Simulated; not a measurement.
Theory: DFT PBE, scalar-relativistic, plane waves, PAW. Settings: cutoff 420 eV, Γ-centred meshes spaced at most about 0.3 Å⁻¹, and about 0.25 Å⁻¹ or finer for metals (2π included), Gaussian smearing. No spin polarisation.

All energies are static (0 K, no zero-point motion).

Two relaxed structures of NbRu2N3:

A.

```cif
data_structure
_symmetry_space_group_name_H-M 'P6/mmm'
_symmetry_Int_Tables_number 191
_cell_length_a 5.0603
_cell_length_b 5.0603
_cell_length_c 2.9664
_cell_angle_alpha 90.000
_cell_angle_beta 90.000
_cell_angle_gamma 120.000
_cell_volume 65.78
loop_
_atom_site_label
_atom_site_type_symbol
_atom_site_symmetry_multiplicity
_atom_site_Wyckoff_symbol
_atom_site_fract_x
_atom_site_fract_y
_atom_site_fract_z
_atom_site_occupancy
Nb1 Nb 1 a 0.00000 0.00000 0.00000 1
Ru1 Ru 2 c 0.66667 0.33333 0.00000 1
N1 N 3 g 0.50000 0.50000 0.50000 1
```

B.

```cif
data_structure
_symmetry_space_group_name_H-M 'Cmmm'
_symmetry_Int_Tables_number 65
_cell_length_a 4.3118
_cell_length_b 10.1412
_cell_length_c 3.0442
_cell_angle_alpha 90.000
_cell_angle_beta 90.000
_cell_angle_gamma 90.000
_cell_volume 133.11
loop_
_atom_site_label
_atom_site_type_symbol
_atom_site_symmetry_multiplicity
_atom_site_Wyckoff_symbol
_atom_site_fract_x
_atom_site_fract_y
_atom_site_fract_z
_atom_site_occupancy
Nb1 Nb 2 a 0.00000 0.00000 0.00000 1
Ru1 Ru 4 j 0.50000 0.15986 0.50000 1
N1 N 2 b 0.50000 0.00000 0.00000 1
N2 N 4 j 0.50000 0.35622 0.50000 1
```

Problem. Which form is favoured at zero pressure, and by what margin per atom?

Solution. B is lower, by 0.81 eV/atom. A has space group P6/mmm (No. 191), 11.0 Å³/atom and no gap on its mesh; B has space group Cmmm (No. 65), 11.1 Å³/atom and no gap. Counting N atoms around Nb and Ru (those within 1.25 times the shortest such distance or 1.15 times the sum of covalent radii, 1.27 where that leaves under three; the shortest distance is added where it exceeds 1.18 times the sum of covalent radii), A has Nb 12 from 2.9 Å, Ru 6 and B has Nb 6, Ru 5. Even the lower one lies +0.17 eV/atom against the reference forms of the elements (uncorrected), so neither is stable at this level. Both come from invented guesses.

Cells relaxed within their symmetry can be saddle points.
